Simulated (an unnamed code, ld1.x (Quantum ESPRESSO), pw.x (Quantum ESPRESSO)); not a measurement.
**vanadium (V): does the RRKJ potential hold in the solid?**

V (Z = 23), norm-conserving RRKJ (Kleinman–Bylander form), made with ld1.x (Quantum ESPRESSO) 7.5 (PBE, scalar-relativistic). Core [Ar], reference 3d3 4s2 4p0. Waves: 4p (bound, empty): rc 3.85 bohr; 3d (bound): rc 1.75 bohr; 4s (bound): rc 2.45 bohr. Local part: the s channel. Core correction: none.

Crystal test: sc V in pw.x 7.5, no spin, 13³ k-points, Fermi–Dirac smearing 0.01 Ry, cutoffs 75/300 Ry. The reference is all-electron LAPW (unnamed code) with the same functional, mesh and smearing; V0 and B0 come from Birch–Murnaghan fits to the pressures at five volumes. Errors are pseudo minus all-electron; Δ is the rms difference of the E(V) curves that follow from these fits, minima aligned, over ±6 % about the mean V0. Mesh and smearing are coarse, so the numbers serve the comparison and aren't converged zero-temperature values; the lattice is a test structure that the element need not adopt.

All-electron: a0 = 2.449 Å (V0 = 14.69 Å³/atom), B0 = 134.7 GPa.

How far does the potential miss the all-electron equation of state?

mean pressure error (GPa): +19.97. The pressure does not cross zero within the volumes sampled, so no fit is given. The largest radius (3.85 bohr) exceeds half the bond length (2.31 bohr), so the spheres overlap, which is one possible source of error among others. This is a poor potential for the solid. Atomic configuration tests: 1 of 7 tests not solved or not reliable.

| V (Å³/atom) | P all-electron (GPa) | P pseudo (GPa) |
| --- | --- | --- |
| 13.854 | 8.87 | 30.61 |
| 14.218 | 4.70 | 25.48 |
| 14.583 | 1.01 | 20.91 |
| 14.948 | -2.25 | 16.83 |
| 15.312 | -5.14 | 13.21 |

At the middle volume, how do free energy and pressure move when the wave cutoff is lowered (ecutrho kept at four times it)?

```csv
cutoff (Ry),shift of F (meV/atom),shift of P (GPa)
34,+6391.1,-260.24
45,+652.0,-54.22
60,+7.6,+0.15
```

Input at the middle volume:

```
&control
  calculation='scf', prefix='x', pseudo_dir='./', outdir='./tmp', tstress=.true., disk_io='none'
/
&system
  ibrav=0, nat=1, ntyp=1, ecutwfc=75, ecutrho=300, nbnd=9,
  occupations='smearing', smearing='fd', degauss=0.01
/
&electrons
  conv_thr=1e-09, mixing_beta=0.4, electron_maxstep=70
/
ATOMIC_SPECIES
V 1.0 V.UPF
CELL_PARAMETERS angstrom
  2.44314340 0.00000000 0.00000000
  0.00000000 2.44314340 0.00000000
  0.00000000 0.00000000 2.44314340
ATOMIC_POSITIONS crystal
V 0.0000 0.0000 0.0000
K_POINTS automatic
13 13 13 0 0 0
```

```bash
pw.x < V.scf.in > V.scf.out
```

Lines of the output:

```
Message from routine setup:
     using ibrav=0 with symmetry is DISCOURAGED, use correct ibrav instead
     lattice parameter (alat)  =       4.6169  a.u.
     unit-cell volume          =      98.4110 (a.u.)^3
     number of electrons       =         5.00
     number of Kohn-Sham states=            9
     kinetic-energy cutoff     =      75.0000  Ry
     charge density cutoff     =     300.0000  Ry
     scf convergence threshold =      1.0E-09
     Exchange-correlation= PBE
     number of k points=    84  Fermi-Dirac smearing, width (Ry)=  0.0100
     iteration #  1     ecut=    75.00 Ry     beta= 0.40
     total energy              =     -12.16409703 Ry
     estimated scf accuracy    <       0.00856414 Ry
     iteration #  2     ecut=    75.00 Ry     beta= 0.40
     total energy              =     -12.17301182 Ry
     estimated scf accuracy    <       0.00468456 Ry
     iteration #  3     ecut=    75.00 Ry     beta= 0.40
     negative rho (up, down):  9.760E-06 0.000E+00
     total energy              =     -12.17915866 Ry
     estimated scf accuracy    <       0.00068470 Ry
     iteration #  4     ecut=    75.00 Ry     beta= 0.40
     total energy              =     -12.18172378 Ry
     estimated scf accuracy    <       0.00004720 Ry
     iteration #  5     ecut=    75.00 Ry     beta= 0.40
     total energy              =     -12.18169844 Ry
     estimated scf accuracy    <       0.00004613 Ry
     iteration #  6     ecut=    75.00 Ry     beta= 0.40
     total energy              =     -12.18178177 Ry
     estimated scf accuracy    <       0.00000076 Ry
     iteration #  7     ecut=    75.00 Ry     beta= 0.40
     total energy              =     -12.18178842 Ry
     estimated scf accuracy    <       0.00000031 Ry
     iteration #  8     ecut=    75.00 Ry     beta= 0.40
     total energy              =     -12.18178867 Ry
     estimated scf accuracy    <       0.00000003 Ry
     iteration #  9     ecut=    75.00 Ry     beta= 0.40
     the Fermi energy is    10.2759 ev
!    total energy              =     -12.18178879 Ry
     estimated scf accuracy    <          2.5E-10 Ry
     smearing contrib. (-TS)   =      -0.00537806 Ry
     The total energy is F=E-TS. E is the sum of the following terms:
     one-electron contribution =       5.91030888 Ry
     hartree contribution      =       1.04074971 Ry
     xc contribution           =      -3.76372556 Ry
     ewald contribution        =     -15.36374376 Ry
     convergence has been achieved in   9 iterations
          total   stress  (Ry/bohr**3)                   (kbar)     P=      209.06
     Message from routine punch:
     Nothing written, as per user request (disk_io='none')
```

The run at the middle volume (84 k-points, 9 iterations) took about 11 s on one core of a shared host (Neoverse-N1, 64 threads, 498 GiB, load 33).
